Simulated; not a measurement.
All numbers below come from DFT PBE, scalar-relativistic, plane waves, PAW. All cells share a 420 eV cutoff and Γ-centred k meshes spaced at most about 0.3 Å⁻¹ (about 0.25 or finer for metals, 2π included). No spin polarisation.

Temperature and zero-point effects are left out.

Two forms of HfCl₆ were relaxed alike.

A.

```xyz
14
Lattice="6.3105 0.0000 0.0000 0.1003 8.3343 0.0000 2.6216 0.7309 10.7889" Properties=species:S:1:pos:R:3 pbc="T T T"
Hf    4.7296    0.9959    0.0107
Hf    1.6773    6.8935    0.0864
Cl    7.0512    8.1907    5.4860
Cl    5.7460    6.6457    5.4596
Cl    2.6963    2.0810    5.8018
Cl    2.5331    3.4563    4.3472
Cl    6.4931    3.1648    9.1948
Cl    5.6097    2.5496    1.4889
Cl    3.0920    1.2444    9.4456
Cl    2.6865    0.6206    1.3817
Cl    2.5657    5.4555    1.6882
Cl    3.4319    6.0610    9.4005
Cl    5.9478    7.3680    1.4367
Cl    6.3446    7.9981    9.5052
```

B.

```xyz
7
Lattice="3.6735 2.1209 5.4044 -3.6735 2.1209 5.4044 0.0000 -4.2417 5.4044" Properties=species:S:1:pos:R:3 pbc="T T T"
Hf    0.0000    0.0000    0.0000
Cl    1.6790    2.6141    6.7432
Cl   -1.6790   -2.6141    9.4700
Cl    1.4244   -2.7611    6.7432
Cl   -3.1034    0.1470    6.7432
Cl   -1.4244    2.7611    9.4700
Cl    3.1034   -0.1470    9.4700
```

Question: Which form is favoured at zero pressure, and by what margin per atom?

Answer: A is lower, by 256 meV/atom. A has space group P1 (No. 1), 40.5 Å³/atom and a gap of 2.54 eV on its mesh; B has space group R-3 (No. 148), 36.1 Å³/atom and no gap. A holds Cl–Cl pairs (shortest 2.01 Å); in B the shortest Cl–Cl distance is 2.97 Å. In A, Hf on its first site is surrounded by 2 Cl at 2.32 Å, 2 Cl at 2.49–2.50 Å and 2 Cl at 2.67–2.68 Å; Hf on its second site has 2 Cl at 2.32–2.33 Å, 2 Cl at 2.49 Å and 2 Cl at 2.66–2.68 Å; around Cl on its first site lies 1 Cl at 2.02 Å; 11 more sites not described. In B, Hf has 6 Cl at 2.45 Å; Cl has 1 Hf at 2.45 Å. Origin: A, invented, then shaken at random and relaxed again; B, invented.

No dispersion correction is applied, so the spacing and binding between layers, chains or molecules are poorly described (P1, R-3), and this can change margins and order among such cells. Spin–orbit coupling, which can matter for Hf, is left out. Kohn–Sham gaps at this level usually fall short of measured ones. Cells relaxed within their symmetry can be saddle points.
